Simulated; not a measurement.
All numbers below come from an electronic-structure code, DFT PBE, scalar-relativistic, plane waves, PAW. Settings: cutoff 420 eV, Γ-centred meshes spaced at most about 0.3 Å⁻¹, and about 0.25 Å⁻¹ or finer for metals (2π included), Gaussian smearing. No spin polarisation.

Temperature and zero-point effects are left out.

Problem. Order these relaxed structures of Pt₂Cl by energy, lowest first, with the energy over the lowest of them.
A.

```cif
data_structure
_symmetry_space_group_name_H-M 'P-62m'
_symmetry_Int_Tables_number 189
_cell_length_a 8.1684
_cell_length_b 8.1684
_cell_length_c 2.8650
_cell_angle_alpha 90.000
_cell_angle_beta 90.000
_cell_angle_gamma 120.000
_cell_volume 165.55
loop_
_atom_site_label
_atom_site_type_symbol
_atom_site_symmetry_multiplicity
_atom_site_Wyckoff_symbol
_atom_site_fract_x
_atom_site_fract_y
_atom_site_fract_z
_atom_site_occupancy
Pt1 Pt 3 f 0.44637 0.00000 0.00000 1
Pt2 Pt 3 g 0.72676 0.00000 0.50000 1
Cl1 Cl 2 c 0.33333 0.66667 0.00000 1
Cl2 Cl 1 b 0.00000 0.00000 0.50000 1
```

B.

```cif
data_structure
_symmetry_space_group_name_H-M 'I4/mmm'
_symmetry_Int_Tables_number 139
_cell_length_a 3.2811
_cell_length_b 3.2811
_cell_length_c 10.5456
_cell_angle_alpha 90.000
_cell_angle_beta 90.000
_cell_angle_gamma 90.000
_cell_volume 113.53
loop_
_atom_site_label
_atom_site_type_symbol
_atom_site_symmetry_multiplicity
_atom_site_Wyckoff_symbol
_atom_site_fract_x
_atom_site_fract_y
_atom_site_fract_z
_atom_site_occupancy
Pt1 Pt 4 e 0.50000 0.50000 0.19530 1
Cl1 Cl 2 a 0.00000 0.00000 0.00000 1
```

Solution. A (0 meV/atom), B (47 meV/atom). Forms: A P-62m; B I4/mmm. Counting Cl atoms around Pt (those within 1.25 times the shortest such distance or 1.15 times the sum of covalent radii; the shortest distance is added where it is long for a bond; a slash parts the counts of unlike sites): A has Pt 1/2; B has Pt 5 from 3.1 Å. Both come from invented guesses. The lowest form computed isn't among them: it has space group P6/mmm (No. 191), 16.9 Å³/atom and lies 0.32 eV/atom below the best shown. Even the lowest of the cells shown lies +0.53 eV/atom against the elements.

Spin–orbit coupling, which can matter for Pt, is left out. In P-62m, I4/mmm an odd number of electrons in the primitive cell allows no gap without spin; a larger cell or a magnetic state could open one. A magnetic state wasn't ruled out in cells without spin, among them P-62m, I4/mmm. Cells relaxed within their symmetry can be saddle points. Some candidate types were left out of the draw beforehand, so a known form may be missing.
